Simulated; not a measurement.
ZrNbN3: from a trial structure to a relaxed crystal

The calculation used an electronic-structure code, DFT r2SCAN, scalar-relativistic, plane waves, PAW. Cutoff 500 eV, Γ-centred k mesh, Gaussian smearing, no spin polarisation in the final step.

The start puts ZrNbN3 on the cubic perovskite structure type (Pm-3m, No. 221), with Zr in place of Sr, Nb in place of Ti, N in place of O, at a guessed volume.

```yaml
crystal:
  lattice:
    - [3.69597, 0.00000, 0.00000]
    - [0.00000, 3.69597, 0.00000]
    - [0.00000, 0.00000, 3.69597]
  atoms:
    - { symbol: Zr, position: [0.00000, 0.00000, 0.00000] }
    - { symbol: Nb, position: [0.50000, 0.50000, 0.50000] }
    - { symbol: N, position: [0.00000, 0.50000, 0.50000] }
    - { symbol: N, position: [0.50000, 0.00000, 0.50000] }
    - { symbol: N, position: [0.50000, 0.50000, 0.00000] }
```

Steps on the 6×6×6 mesh (5 atoms). 6 of 7 steps are shown, and the free energy counts from the last. Trial steps that were taken back and renewals of the plane-wave basis can be among the rows.

```tsv
step	ΔF (meV/atom)	V (Å³/atom)	P (GPa)
1	499.6	10.10	77.19
2	55.2	11.65	20.36
3	5.1	12.32	4.26
4	2.4	12.52	0.40
5	0.1	12.52	0.59
7	0.0	12.55	0.01
```

A final relaxation ran on a 10×10×10 mesh. The relaxed crystal, Pm-3m (No. 221):

Space group Pm-3m (No. 221). a = 3.974 Å, b = 3.974 Å, c = 3.974 Å, α = 90.00°, β = 90.00°, γ = 90.00°
```tsv
atom	site	symmetry	x	y	z
Zr	1a	m-3m	0.0000	0.0000	0.0000
Nb	1b	m-3m	0.5000	0.5000	0.5000
N	3c	4/mm.m	0.0000	0.5000	0.5000
```

```
Volume per atom          : 12.55 Å³
Density                  : 5.98 g/cm³
Energy over the elements : -0.49 eV/atom
Gap on the 10×10×10 mesh : 0 eV (a metal)
```

Formation energies are uncorrected and refer to the elements' standard structures at the same level (N₂ as a molecule).

The final run used a 10×10×10 mesh on its 5-atom cell and 0.10 eV smearing. The k mesh leaves about 4 meV/atom of noise in metals.

A later test with randomly moved atoms lowered the energy by 937 meV/atom on a coarse mesh, so it isn't stable against such moves and is likely a saddle point held by symmetry.

Cost: 6 runs of about 12 core-minutes in all, on Oxide Virtual Turin-like Processor (Zen 5) (shared hosts).